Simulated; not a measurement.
# Monolayer HfTe2 (1T type, a generated structure): what a tunnelling microscope would see

Aim: relax monolayer HfTe2 (1T type, a generated structure), then simulate its STM images at several biases.

Computed with an electronic-structure code (DFT PBE+D3(BJ), scalar-relativistic, plane waves, PAW, unless a step's input says otherwise).

### 1 Starting point

Symmetry: P-3m1, No. 164, trigonal system. The conventional cell has a = 4.241 Å, b = 4.241 Å, c = 21.597 Å, α = 90.00°, β = 90.00°, γ = 120.00°. Around Hf (site symmetry -3m) lie 6 Te at 3.04 Å. Te (site symmetry 3m) is surrounded by 3 Hf at 3.04 Å.

Coordinates:

```xyz
3
Lattice="4.2414 0.0000 0.0000 -2.1207 3.6731 0.0000 0.0000 0.0000 21.5974" Properties=species:S:1:pos:R:3 pbc="T T T"
Hf    0.0000    0.0000   10.7987
Te    0.0000    2.4488   12.5974
Te    2.1207    1.2244    9.0000
```

Free-standing sheet.

### 2 Relaxing the sheet and its cell in the plane

The input, input.yaml:

```yaml
crystal:
  lattice:
    - [4.241364, 0.0, 0.0]
    - [-2.120682, 3.67312897, 0.0]
    - [0.0, 0.0, 21.5973599139]
  atoms:
    - { symbol: Hf, position: [0.0, 0.0, 0.5] }
    - { symbol: Te, position: [0.33333333, 0.66666667, 0.5832823995] }
    - { symbol: Te, position: [0.66666667, 0.33333333, 0.4167176005] }
basis:
  ecutwfc: 420.0
  fft_grid_basis: typed
kpoints:
  mp_grid: { grid: [9, 9, 1] }
hamiltonian:
  xc: pbe
  dispersion: d3bj
scf:
  occupations: { method: gaussian, width: 0.05 }
output:
  forces: true
  eigenvalues: true
  stress: true
efield:
  axis: 3
  dipole_correction: true
  ramp_width: 0.04
relax:
  adjacent_minimum: "off"
  f_tol: 0.02
  max_steps: 60
  cell: { fix: [c, alpha, beta], stress_tol: 0.05 }
```

The run is started by

```sh
dft run input.yaml --threads 1 --pin off --max-ram 2211MiB --backend cpu --events-out ev --progress --plain --runs-dir out
```

The program printed (excerpt; [...] marks lines left out):

```text
Warning: RAYON_NUM_THREADS=1 ignored (pool sized by the plan → 1); use --threads N
[...]
Pseudopotentials: kind: paw
Pseudopotential: Hf, paw, valence charge 26, recommended cutoff 420 eV (normal), Hf.paw
Pseudopotential: Te, paw, valence charge 16, recommended cutoff 420 eV (normal), Te.paw
Functional definition: PBE
[...]
Crystal: 3 atoms, lattice volume = 336.467 Å³
Basis set: ecut = 420 eV, 6571 PW (Γ), exchange–correlation on 60×60×300 points (8 copies of the dense FFT grid, shifted against one another)
Bands: 35, of which v1, the nominal top of the filled ones, is band 29 counted from 1 (28 counted from 0)
Symmetry: 6 space group operations
k-points: 12 of 81 (time reversal used)
[...]
SCF iter   1: F=—  HF=-29684.158981 eV  |F-HF|=—  |Δ(HF+E_count)|=         —  Δρ=6.74e-4  dr2=1.04e-3  ethr=1.77e-3  p=0.000 e·Å  D=9.08e-14 V/Å  ΔV_dip=-0.00 eV  dr2_dipole=1.73e-8  V_vac-E_F(+/−)=4.84/4.84 eV  ⟨swp⟩=9.0  Hψ=1903  notcnv=0
[...]
relax step   1: F+E_penalty+E_count = -29684.16068924 eV  Δ(F+E_penalty+E_count) = +0.000e0 eV  max|allowed force component| = 1.115e0 eV/Å  Δτ_max = 0.0000 Å  P = -2.362 GPa  Ω = 336.467 Å³  fix = [c, alpha, beta]  reactions: c -1.913 GPa  (8 SCF iters, dr2 threshold 1.00e-7 eV, accepted)
[...]
SCF converged after 7 iterations
Free energy (F): -29684.627677 eV
[...]
E sigma→0 (E₀):  -29684.626717 eV
Entropy (-TS):   -0.001920 eV (-0.640 meV/atom)
Fermi energy:    0.258144 eV
Dipole field:    D = -0.000000 V/Å  (p = -0.000000 e·Å, saw-weighted, corrected)
Work function:   Φ+ = 4.7474 eV   Φ− = 4.7474 eV
Levels:          The Fermi level and band energies are counted from a zero that moves with the ramp; work functions are not
[...]
--- Forces (eV/Å), atoms counted from 1 ---
  atom   1  Hf     0.00000000    -0.00000000    -0.00000007
  atom   2  Te     0.00000000     0.00000000     0.00881950
  atom   3  Te    -0.00000000     0.00000000    -0.00881943
[...]
--- Stress (GPa, compression-positive) ---
       -0.014712       0.000000      -0.000000
        0.000000      -0.014712      -0.000000
       -0.000000      -0.000000       0.013769
  P = ⅓ Tr σ = -0.0052 GPa (-0.052 kbar)
--- Band table (eV; the first three rows and the last of 12) ---
[...]
--- Relaxed structure (7 steps of the walk, 6 accepted, 1 SCFs on fresh bases) ---
  F+E_penalty+E_count = -29684.62767660 eV   max|allowed force component| = 8.820e-3 eV/Å   (the final SCF, on the basis selected at the relaxed cell)
  cell:  # Å, volume = 288.9234 Å³
    - [3.9302999323071433, 0.0, -7.89808840552325e-127]
    - [-1.9651499661535716, 3.4037395858702455, -2.9336000591480664e-127]
    - [-4.021768891848595e-126, -4.046875197788203e-126, 21.5973599139]
  atoms:
    - { symbol: Hf, position: [-9.384480701407679e-35, -1.864282732421274e-34, 0.5000000001759116] }
    - { symbol: Te, position: [0.33333333333333337, 0.6666666666666667, 0.5823252102222826] }
    - { symbol: Te, position: [0.6666666666666667, 0.33333333333333337, 0.4176747896018058] }
```

It took 66 s on 1 thread of Intel Xeon 6975P-C (Granite Rapids), shared host; peak memory 0.58 GiB.

Relaxation path:

```csv
step,E - E(step 1) (eV/cell),largest force component (eV/Å)
1,0.0000,1.1153
2,-0.2764,0.7094
3,-0.4461,0.0668
4,-0.4646,0.0309
5,-0.4678,0.0339
6,-0.4533,0.1388
7,-0.4689,0.0083
8,-0.4670,0.0088
```

Step 1 is the start. Step 8 repeats the geometry before it on a plane-wave basis chosen anew for that cell, so its energy need not be comparable with the rows above. Step 6 was tried and not accepted.

|  | before | after | change |
| --- | --- | --- | --- |
| a (Å) | 4.241 | 3.930 | -7.3 % |
| b (Å) | 4.241 | 3.930 | -7.3 % |
| γ (°) | 120.00 | 120.00 | -0.0 % |
| thickness between outer atoms (Å) | 3.597 | 3.556 | -1.1 % |

A dipole layer in the vacuum cancels the field that periodic copies would set up if the slab's two faces differ.

Read from this run: work function 4.75 eV.

### 3 The cell for the images

Clean surface before relaxation. Layers, bottom to top:

```
plane  atoms per cell  height over the lowest (Å)
    1              Te                        0.00
    2              Hf                        1.78
    3              Te                        3.56
```

### 4 Relaxing the atoms

The input, input.yaml:

```yaml
crystal:
  lattice:
    - [3.9302999323, 0.0, 0.0]
    - [-1.9651499662, 3.4037395859, 0.0]
    - [0.0, 0.0, 21.5560143941]
  atoms:
    - { symbol: Hf, position: [0.0, 0.0, 0.5000000003] }
    - { symbol: Te, position: [0.3333333333, 0.6666666667, 0.5824831142] }
    - { symbol: Te, position: [0.6666666667, 0.3333333333, 0.4175168858] }
basis:
  ecutwfc: 420.0
  fft_grid_basis: typed
kpoints:
  mp_grid: { grid: [9, 9, 1] }
hamiltonian:
  xc: pbe
  dispersion: d3bj
scf:
  occupations: { method: gaussian, width: 0.05 }
output:
  forces: true
  eigenvalues: true
efield:
  axis: 3
  dipole_correction: true
  ramp_width: 0.04
relax:
  adjacent_minimum: "off"
  f_tol: 0.04
  max_steps: 40
```

The run is started by

```sh
dft run input.yaml --threads 1 --pin off --max-ram 2211MiB --backend cpu --events-out ev --progress --plain --runs-dir out
```

The program printed (excerpt; [...] marks lines left out):

```text
Warning: RAYON_NUM_THREADS=1 ignored (pool sized by the plan → 1); use --threads N
[...]
[... 4 set-up lines as earlier in the session ...]
[...]
Crystal: 3 atoms, lattice volume = 288.370 Å³
Basis set: ecut = 420 eV, 5713 PW (Γ), exchange–correlation on 54×54×300 points (8 copies of the dense FFT grid, shifted against one another)
Bands: 35, of which v1, the nominal top of the filled ones, is band 29 counted from 1 (28 counted from 0)
[... 1 set-up line as earlier in the session ...]
k-points: 12 of 81 (time reversal used)
[...]
Free energy (F): -29684.627691 eV
[...]
E sigma→0 (E₀):  -29684.626731 eV
Entropy (-TS):   -0.001920 eV (-0.640 meV/atom)
Fermi energy:    0.267712 eV
Dipole field:    D = -0.000000 V/Å  (p = -0.000000 e·Å, saw-weighted, corrected)
Work function:   Φ+ = 4.7474 eV   Φ− = 4.7474 eV
Levels:          The Fermi level and band energies are counted from a zero that moves with the ramp; work functions are not
[...]
--- Forces (eV/Å), atoms counted from 1 ---
  atom   1  Hf    -0.00000000     0.00000000    -0.00000017
  atom   2  Te    -0.00000000     0.00000000     0.00880339
  atom   3  Te     0.00000000    -0.00000000    -0.00880318
[...]
--- Band table (eV; the first three rows and the last of 12) ---
[...]
--- Relaxed structure (2 steps of the walk, 2 accepted, 0 SCFs on fresh bases) ---
  F+E_penalty+E_count = -29684.62769090 eV   max|allowed force component| = 8.803e-3 eV/Å
  atoms:
    - { symbol: Hf, position: [0.0, 0.0, 0.5000000002999999] }
    - { symbol: Te, position: [0.33333333333333326, 0.6666666666666666, 0.5824831141999999] }
    - { symbol: Te, position: [0.6666666666666665, 0.3333333333333333, 0.41751688579999996] }
```

Run time: 15 s. Hardware: 1 thread of Intel Xeon 6975P-C (Granite Rapids), shared host; peak memory 0.53 GiB.

The steps of the relaxation:

| step | energy from step 1 (eV/cell) | largest force component (eV/Å) |
| --- | --- | --- |
| 1 | 0.0000 | 0.0088 |
| 2 | 0.0000 | 0.0088 |

Step 1 is the start.

From the log: work function 4.75 eV.

### 5 Densities by energy window

The windows are in eV from the zero of bias; a denser mesh resolves them.

input.yaml: that of step 4 with these lines changed.

```diff
@@ -13,3 +13,3 @@
 kpoints:
-  mp_grid: { grid: [9, 9, 1] }
+  mp_grid: { grid: [24, 24, 1] }
 hamiltonian:
@@ -22,2 +22,16 @@
   eigenvalues: true
+  band_densities:
+    - { e_range: [-2.0, -1.0] }
+    - { e_range: [-1.0, -0.5] }
+    - { e_range: [-0.5, -0.25] }
+    - { e_range: [-0.25, 0.0] }
+    - { e_range: [0.0, 0.25] }
+    - { e_range: [0.25, 0.5] }
+    - { e_range: [0.5, 1.0] }
+    - { e_range: [1.0, 1.5] }
+  band_residual_tolerance: 1.0e-05
+  write_potential: true
+  elf: true
+  write_density: true
+  volumetric_format: npy
 efield:
@@ -26,5 +40,7 @@
   ramp_width: 0.04
-relax:
-  adjacent_minimum: "off"
-  f_tol: 0.04
-  max_steps: 40
+checkpoint:
+  read: start.run
+  write: ck
+  compress: false
+  write_wavefunctions: false
+  write_every: 100000
```

The run is started by

```sh
dft run input.yaml --threads 1 --pin off --max-ram 2211MiB --backend cpu --events-out ev --progress --plain --runs-dir out
```

The program printed (excerpt; [...] marks lines left out):

```text
Warning: RAYON_NUM_THREADS=1 ignored (pool sized by the plan → 1); use --threads N
[...]
[... 4 set-up lines as earlier in the session ...]
[...]
Crystal: 3 atoms, lattice volume = 288.370 Å³
Basis set: ecut = 420 eV, 5713 PW (Γ), exchange–correlation on 54×54×300 points (8 copies of the dense FFT grid, shifted against one another)
Bands: 35, of which v1, the nominal top of the filled ones, is band 29 counted from 1 (28 counted from 0)
[... 1 set-up line as earlier in the session ...]
k-points: 61 of 576 (time reversal used)
[...]
SCF iter   1: F=—  HF=-29684.627208 eV  |F-HF|=—  |Δ(HF+E_count)|=         —  Δρ=2.70e-4  dr2=4.82e-4  ethr=5.80e-7  p=0.000 e·Å  D=9.82e-9 V/Å  ΔV_dip=-0.00 eV  dr2_dipole=1.01e-12  V_vac-E_F(+/−)=4.66/4.66 eV  ⟨swp⟩=4.0  Hψ=14924  notcnv=0
[...]
WARN: The input density's exchange-correlation potential varies sharply where the density is thin. Do not read a vacuum level from v_tot or v_xc, or from such a field of the output density. On a cell that repeats whose density bears no net charge and no dipole along the vacuum's axis use [...]
Levels:          The Fermi level and band energies are counted from a zero that moves with the ramp; work functions are not
[...]
--- Forces (eV/Å), atoms counted from 1 ---
  atom   1  Hf    -0.00000000     0.00000000    -0.00000004
  atom   2  Te    -0.00000000     0.00000000     0.03261318
  atom   3  Te    -0.00000000    -0.00000000    -0.03261310
[...]
--- Band table (eV; the first three rows and the last of 61) ---
[...]
--- Band densities, each state counted as filled ---
  window                                       electrons  max residual (eV)  cut levels
  e_range: [-2, -1]                             2.982639             3.5e-9           0
  e_range: [-1, -0.5]                           0.375000             3.4e-9           0
  e_range: [-0.5, -0.25]                        0.104167             3.4e-9           0
  e_range: [-0.25, 0]                           0.093750             3.6e-9           0
  e_range: [0, 0.25]                            0.312500             2.9e-6           0
  e_range: [0.25, 0.5]                          0.319444             3.0e-6           0
  e_range: [0.5, 1]                             0.906250             3.5e-6           0
  e_range: [1, 1.5]                             0.729167             3.1e-6           0
```

Run time: 40 s. Hardware: 1 thread of Intel Xeon 6975P-C (Granite Rapids), shared host; peak memory 0.78 GiB.

From the log: work function 4.66 eV.

band_densities.tsv:

```
# window	n_electrons	max_residual_ev	n_cut_levels
# fermi_ev = 0.357769
# range_zeros_ev = 0.357769
# range_zeros_ev: from where a range's energies are measured, in spin up and in spin down where the run solves two channels
e_range_-2_-1	2.982639	3.510e-9	0
e_range_-1_-0.5	0.375000	3.429e-9	0
e_range_-0.5_-0.25	0.104167	3.428e-9	0
e_range_-0.25_0	0.093750	3.628e-9	0
e_range_0_0.25	0.312500	2.905e-6	0
e_range_0.25_0.5	0.319444	3.037e-6	0
e_range_0.5_1	0.906250	3.510e-6	0
e_range_1_1.5	0.729167	3.109e-6	0
```

### 6 Tersoff–Hamann images

The STM signal is simulated in the Tersoff–Hamann approximation, with heights counted from the topmost nucleus.

Images at several biases, each described by its contrast.

```
   bias  set point (e/Å³)  corrugation  brightest over
−1.00 V        1.4 × 10⁻⁵        96 pm    top Te atoms
−0.50 V        4.2 × 10⁻⁶        1.1 Å    top Te atoms
+0.25 V        1.5 × 10⁻⁵        94 pm    top Te atoms
+0.50 V        3.6 × 10⁻⁵        93 pm    top Te atoms
+1.00 V        1.3 × 10⁻⁴        88 pm    top Te atoms
+1.50 V        2.0 × 10⁻⁴        79 pm    top Te atoms
```

The slab has states at the Fermi level, though not all of them need reach the top face. Its work function (top face) is 4.66 eV.

Constant-current image at a set point of 1.1 × 10⁻⁶ e/Å³, bias −0.50 V (filled states), over one surface cell. Columns run along a, rows up along b; exposed atoms at Te (0.33, 0.67), Hf (0.00, 0.00).

Values in pm, 9 rows by 10 columns:
```
 5.75 32.35 57.74 73.93 82.35 83.99 79.03 66.90 46.23 17.29
33.31 58.32 76.75 87.75 92.28 90.78 83.12 68.53 46.23 23.51
56.68 75.80 88.84 95.82 97.19 93.05 83.12 66.90 46.25 38.80
75.55 87.95 95.36 97.80 95.36 87.95 75.55 59.75 50.24 59.75
78.95 87.95 92.49 92.49 87.95 78.95 66.31 54.44 54.44 66.31
75.55 81.57 83.63 81.57 75.55 66.31 56.27 51.32 56.27 66.31
64.98 68.12 68.12 64.98 59.75 54.44 51.32 51.32 54.44 59.75
33.31 32.35 35.39 43.30 53.01 59.72 61.13 56.95 48.26 38.80
 5.75 12.53 35.39 55.35 67.78 72.95 71.24 62.52 46.25 23.51
```

The brightest spots lie over the top Te atoms; the darkest points are over the Hf atoms about 1.8 Å below the slab's top atoms. The corrugation is 98 pm at a mean tip height of 3.4 Å.

Constant-current image at a set point of 5.0 × 10⁻⁵ e/Å³, bias +0.25 V (empty states), over one surface cell. Columns run along a, rows up along b; exposed atoms at Te (0.33, 0.67), Hf (0.00, 0.00).

Ten even steps from ' ' (0.00 Å) to '@' (1.09 Å):
```
  ..::--++**######%%%%######**++--::..  
..::--++**####%%%%%%%%%%####**++--::..  
::--++**##%%%%@@@@@@@@%%%%##**++--::....
--++**##%%%%@@@@@@@@@@%%%%##**++--::..::
==**##%%%%@@@@@@@@@@@@%%%%##**==--::::--
**##%%@@@@@@@@@@@@@@@@%%##**++==----==++
####%%@@@@@@@@@@@@@@%%####**==------==**
##%%%%@@@@@@@@@@@@%%%%##**++==----==++**
##%%%%@@@@@@@@@@%%%%##**++==------==++**
####%%%%%%%%%%%%####**++==--::::--==++**
######%%%%%%######**++==--::::::--==++**
**############****++==--::::::::--==++**
++**********++++====--::::::::::--====++
----------------------------------------
::::::::::::::----============----::::::
..........::--====++++++++++====--::....
      ..::--==++************++==--::..  
    ..::--==++**##########**++==--::..  
```

The brightest spots lie over the top Te atoms; the darkest points are over the Hf atoms about 1.8 Å below the slab's top atoms. The corrugation is 1.1 Å at a mean tip height of 2.4 Å.

### 7 More from the same densities

Decay of the current with height.

Near 4 Å the plane average falls as exp(−2.51 z/Å), a factor of 12 per ångström, which gives an apparent barrier of 6.0 eV (0.952 eV Å² times the slope squared). The vacuum level lies 4.66 eV above zero bias.

Shares of each window's states by atomic plane (%), top plane first:

```
  window (eV)  states  1 Te  2 Hf  3 Te
     -2 to -1    2.98    37    25    37
   -1 to -0.5    0.38    37    27    37
-0.5 to -0.25    0.10    37    26    37
  -0.25 to +0    0.09    27    47    27
  +0 to +0.25    0.31    27    47    27
+0.25 to +0.5    0.32    24    53    24
   +0.5 to +1    0.91    22    57    22
   +1 to +1.5    0.73    20    60    20
```

### 8 Summary of results

```
                            quantity         value
             work function, top face       4.66 eV
         gap of the slab on its mesh  none (metal)
corrugation at −0.50 V, tip 3.4 Å up         98 pm
corrugation at +0.25 V, tip 2.4 Å up         1.1 Å
```

In words: At −0.50 V the brightest spots lie over the top Te atoms; the darkest points are over the Hf atoms about 1.8 Å below the slab's top atoms. At +0.25 V the brightest spots lie over the top Te atoms; the darkest points are over the Hf atoms about 1.8 Å below the slab's top atoms. A real tip's own states and forces would change the contrast.
